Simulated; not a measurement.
MgSe: relaxation of cell and atoms with PBEsol+D4

The system is MgSe.

```xyz
2
Lattice="3.0541 0.0000 0.0000 0.0000 3.1121 0.0000 0.0000 0.0000 4.8771" Properties=species:S:1:pos:R:3 pbc="T T T"
Mg    0.0000    0.0000    0.0000
Se    0.0000    1.5561    2.4386
```

The cell was built by a generator and needn't be a form met in nature.

```
Program             : unnamed code
Task                : relaxation of cell and atoms
Functional          : PBEsol
Dispersion          : D4
Potentials or basis : built-in PAW
Cutoff              : 420 eV (not typed: the program's choice for these potentials)
k mesh              : 9 × 9 × 6
Occupations         : fermi-dirac, width 0.05 eV
Spin                : no spin polarisation
```

```
Relaxed volume                         : 29.50 Å³/atom
Relaxed cell                           : a = 4.439 Å, b = 3.645 Å, c = 3.647 Å, α = 90.00°, β = 90.00°, γ = 90.00°
Space group after relaxing (to 0.05 Å) : P4/mmm (No. 123)
Energy gained by relaxing              : 679.7 meV/atom
Ionic steps                            : 21
Pressure after relaxing                : 0.0 GPa
Band gap on the k mesh                 : 0.98 eV, direct
```

Step by step:
```csv
step,energy change (eV),largest force (eV/Å),volume (Å³)
1,0.0000,0.0000,46.36
2,-0.1297,0.0000,44.38
3,-0.3355,0.0000,43.98
4,-0.6007,0.0000,43.76
5,-0.8336,0.0000,43.48
6,-1.0071,0.0000,44.31
7,-1.1097,0.0000,46.20
8,-1.1951,0.0000,47.87
9,-1.2499,0.0000,49.61
10,-1.2717,0.0000,51.94
11,-1.2736,0.0000,52.08
12,-1.2737,0.0000,51.95
13,-1.3168,0.0000,51.95
14,-1.3399,0.0000,53.86
15,-1.3534,0.0000,56.06
16,-1.3583,0.0000,58.01
17,-1.3586,0.0000,58.51
18,-1.3586,0.0000,58.75
19,-1.3594,0.0000,58.75
20,-1.3595,0.0000,59.00
21,-1.3595,0.0000,59.00
```

Final structure:
```cif
data_structure
_symmetry_space_group_name_H-M 'P 1'
_symmetry_Int_Tables_number 1
_cell_length_a 4.4386
_cell_length_b 3.6448
_cell_length_c 3.6467
_cell_angle_alpha 90.000
_cell_angle_beta 90.000
_cell_angle_gamma 90.000
_cell_volume 59.00
loop_
_atom_site_label
_atom_site_type_symbol
_atom_site_fract_x
_atom_site_fract_y
_atom_site_fract_z
_atom_site_occupancy
Mg1 Mg 0.00000 0.00000 0.00000 1
Se1 Se 0.00000 0.50000 0.50000 1
```

Levels at points of the mesh, in eV from the valence-band top:
```
            k point  band 11  band 12  band 13  band 14  band 15  band 16
 (0.00, 0.00, 0.00)    -1.50    -0.99    -0.98     1.05     4.83     5.11
(0.00, 0.00, -0.50)    -4.98    -0.67    -0.47     4.50     4.67     4.91
```

Run time: 54 s on 2 threads of Arm Neoverse V2, on a shared host, peak memory 0.41 GiB.

Caveat: the volume moved by over 15 %; odd divisions of the mesh miss points on the zone boundary, where band edges often lie, so the gap on the mesh can be too wide; the plane-wave basis is chosen anew once the cell has moved, so the energies of steps on either side of that aren't comparable; the PAW data sets come from PBE, with cores solved anew for the run's functional, which leaves a small shift of forces and pressure. A k mesh can miss the band edges.
